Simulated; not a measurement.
The calculation used an electronic-structure code, DFT PBE, scalar-relativistic, plane waves, PAW, and for the lanthanide a 4f-in-core norm-conserving potential. All cells share a 690 eV cutoff and Γ-centred k meshes spaced at most about 0.3 Å⁻¹ (about 0.25 or finer for metals, 2π included). No spin polarisation.

Temperature and zero-point effects are left out.

Compare these two cells of SmTa3Cl2, each relaxed at this level.

A.

```
CELL_PARAMETERS angstrom
4.57302 -1.60366 0.00000
4.57302 1.60366 0.00000
-0.37381 0.00000 8.72227
ATOMIC_POSITIONS crystal
Sm 0.00000 0.00000 0.00000
Ta 0.28429 0.28429 0.63670
Ta 0.71571 0.71571 0.36330
Ta 0.00000 0.00000 0.50000
Cl 0.28194 0.28194 0.14526
Cl 0.71806 0.71806 0.85474
```

B.

```
CELL_PARAMETERS angstrom
4.45901 0.00000 0.00000
0.00000 4.45901 0.00000
0.00000 0.00000 6.99112
ATOMIC_POSITIONS crystal
Sm 0.50000 0.50000 0.47206
Ta 0.00000 0.00000 0.63886
Ta 0.50000 0.00000 0.84810
Ta 0.00000 0.50000 0.84810
Cl 0.50000 0.00000 0.20705
Cl 0.00000 0.50000 0.20705
```

**Question.** Which is lower in energy, and by how much?

**Answer.** A is lower, by 21 meV/atom. A has space group C2/m (No. 12), 21.3 Å³/atom and no gap on its mesh; B has space group P4mm (No. 99), 23.2 Å³/atom and no gap. Counting Cl atoms around Sm and Ta (those within 1.25 times the shortest such distance or 1.15 times the sum of covalent radii, 1.27 where that leaves under three; a plus sign parts nearer from farther groups; the shortest distance is added where it exceeds 1.18 times the sum of covalent radii; a slash parts the counts of unlike sites), A has Sm 6, Ta 2/6 from 4.0 Å and B has Sm 4, Ta 1/4+4 from 3.8 Å. The denser one is the lower, and pressure would at first widen the difference. In A, around Sm lie 6 Cl at 2.82–2.89 Å, 2 Sm at 3.21 Å and 6 Ta at 4.00–4.19 Å; Ta on a site of symmetry m is surrounded by 2 Cl at 2.58 Å, 5 Ta at 2.81–2.92 Å, 2 Ta at 3.21 Å and 3 Sm at 4.00–4.19 Å; Cl is surrounded by 2 Ta at 2.58 Å, 3 Sm at 2.82–2.89 Å and 4 Cl at 3.04–3.21 Å; 1 more site not described. In B, Sm is surrounded by 4 Cl at 2.90 Å and 8 Ta at 3.36–3.45 Å; Ta on a site of symmetry 4mm is surrounded by 4 Ta at 2.67 Å and 4 Sm at 3.36 Å; Cl is surrounded by 1 Ta at 2.51 Å, 2 Sm at 2.90 Å and 4 Cl at 3.15 Å; 1 more site not described. Both come from invented guesses. The lowest form computed isn't among them: it has space group P3m1 (No. 156), 22.6 Å³/atom and lies 46 meV/atom below the best shown.

The k mesh leaves some 4 meV/atom of noise in the energy of each metallic cell. Spin–orbit coupling, which can matter for Ta, is left out. A magnetic state wasn't ruled out in cells without spin, among them C2/m, P4mm. Cells relaxed within their symmetry can be saddle points. Some structure types and database cells were kept out of the candidates from the start, so a known form may be missing.

The lanthanide is trivalent by construction, without f bands, f moments or other valences.
